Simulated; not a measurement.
Computed with DFT PBE, scalar-relativistic, plane waves, PAW. Settings: cutoff 420 eV, Γ-centred meshes spaced at most about 0.3 Å⁻¹, and about 0.25 Å⁻¹ or finer for metals (2π included), Gaussian smearing. No spin polarisation.

These are static total energies at zero pressure.

Two forms of Ba₃Mg₂ were relaxed alike.

A. Space group P-3m1 (No. 164), trigonal, a = 6.131 Å, c = 7.557 Å. Ba on a site of symmetry -3m has 6 Mg at 3.69 Å and 6 Ba at 4.37 Å; Ba on a site of symmetry 3m is surrounded by 1 Mg at 3.62 Å, 4 Mg at 3.85–3.93 Å and 6 Ba at 4.29–4.37 Å; around Mg lie 8 Ba at 3.62–3.93 Å and 3 Mg at 4.12 Å.

B. Space group P6_3/mmc (No. 194), hexagonal, a = 4.205 Å, c = 31.168 Å. Ba on a site of symmetry 3m has 3 Mg at 3.72 Å and 7 Ba at 4.15–4.21 Å; around Ba on a site of symmetry -3m lie 6 Mg at 3.78 Å and 6 Ba at 4.21 Å; Mg is surrounded by 6 Ba at 3.72–3.78 Å and 6 Mg at 4.21 Å.

Task: Which form is favoured at zero pressure, and by what margin per atom?

Result: A is lower, by 117 meV/atom. A has space group P-3m1 (No. 164), 49.2 Å³/atom and no gap on its mesh; B has space group P6_3/mmc (No. 194), 47.7 Å³/atom and no gap. Counting all near atoms (those within 1.25 times the shortest distance at each site; a plus sign parts nearer from farther groups; a slash parts the counts of unlike sites), A has Ba 11/6+6, Mg 11 and B has Ba 3+7/6+6, Mg 6+6. The lower one is the more open, so pressure narrows the difference. Both come from invented guesses.

Cells relaxed within their symmetry can be saddle points.
